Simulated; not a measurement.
**Computed properties of InSbTe3 (tetradymite sites, R3m)**

All numbers come from an electronic-structure code. Non-magnetic throughout. Whether this structure exists isn't addressed.

The cell is InSbTe3 on the sites of the tetradymite structure (relaxed group R3m); cell and atoms were relaxed with r2SCAN+rVV10. The symmetry is R3m (No. 160, trigonal); conventional cell a = 4.283 Å, c = 30.257 Å, 32.05 Å³ an atom. Sb has 6 Te at 2.98–3.19 Å; In has 6 Te at 2.89–3.11 Å; Te has 3 In at 2.89 Å; Te has 3 Sb at 2.98 Å; Te has 3 In at 3.11 Å and 3 Sb at 3.19 Å.

```cif
data_structure
_symmetry_space_group_name_H-M 'R3m:H'
_symmetry_Int_Tables_number 160
_cell_length_a 4.2832
_cell_length_b 4.2832
_cell_length_c 30.2569
_cell_angle_alpha 90.000
_cell_angle_beta 90.000
_cell_angle_gamma 120.000
_cell_volume 480.71
loop_
_atom_site_label
_atom_site_type_symbol
_atom_site_symmetry_multiplicity
_atom_site_Wyckoff_symbol
_atom_site_fract_x
_atom_site_fract_y
_atom_site_fract_z
_atom_site_occupancy
Sb1 Sb 3 a 0.33333 0.66667 0.06362 1
In1 In 3 a 0.33333 0.66667 0.26818 1
Te1 Te 3 a 0.00000 0.00000 0.21874 1
Te2 Te 3 a 0.66667 0.33333 0.11886 1
Te3 Te 3 a 0.66667 0.33333 0.33061 1
```

Relaxed lattice by functional, symmetry kept:
```json
{"functional": "PBE-D3(BJ)", "k mesh": "6×6×6", "a (Å)": "4.294", "c (Å)": "29.023", "volume (Å³/atom)": "30.90"}
{"functional": "r2SCAN+rVV10", "k mesh": "6×6×6", "a (Å)": "4.283", "c (Å)": "30.257", "volume (Å³/atom)": "32.05"}
```

On this one geometry the levels give:
```tsv
level	k mesh	gap (eV)	kind	edges	least direct gap (eV)
PBE+SOC	8×8×8	none (overlap 0.14)	–	–	–
r2SCAN	8×8×8	0.13	indirect	(0.411, 0.484, 0.484) → (-0.096, 0.328, 0.328)	0.74
HSE06	4×4×4	0.29	indirect	(0.411, 0.484, 0.484) → (-0.096, 0.328, 0.328)	0.85
```
All runs use a smearing of 0.02 eV.
Wave cutoffs: 420 eV, 500 eV (r2SCAN).
Points off the special ones are mesh points or PBE's searched band edges, reused at the other levels. PBE's own run along the path (0.08 eV) came before the search for the edges and missed one, so it isn't listed.

HSE06 gives an indirect gap of 0.29 eV, from k = (0.411, 0.484, 0.484) to k = (-0.096, 0.328, 0.328); the least direct gap is 0.85 eV at T.

The levels disagree on the kind of gap: indirect with r2SCAN, HSE06; no gap with PBE+SOC.

Only the levels marked +SOC include spin-orbit coupling.

Where bands overlap the cell is a metal at that level, and these k meshes limit energies, forces and stress. Overlaps of a few tenths of an eV in semilocal functionals can be an artefact that a hybrid or GW lifts.

Coordinates of k points refer to the reciprocal vectors of the primitive cell of the runs.

Run times: 6 timed runs behind this (inputs of 5 atoms) needed 28 s to 2.9 min of wall time each (median 56 s), on 2 threads of AMD EPYC 7R13 (Zen 3), plus one NVIDIA H100 GPU for 2 of the runs. For example: PBE band structure, 28 s on 2 threads; r2SCAN single point, 32 s on 2 threads; PBE-D3(BJ) relaxation, 47 s on 2 threads; HSE06 single point, 2 min on one NVIDIA H100 GPU, with 2 threads; r2SCAN+rVV10 relaxation, 2.9 min on 2 threads. Launch command of the longest: `dft run input.yaml --threads 2 --pin off --max-ram 20275MiB --backend cpu --events-out ev --progress --plain --runs-dir out`. The times give a sense of scale, and aren't a controlled comparison. The hosts were shared, and the program was a development build.
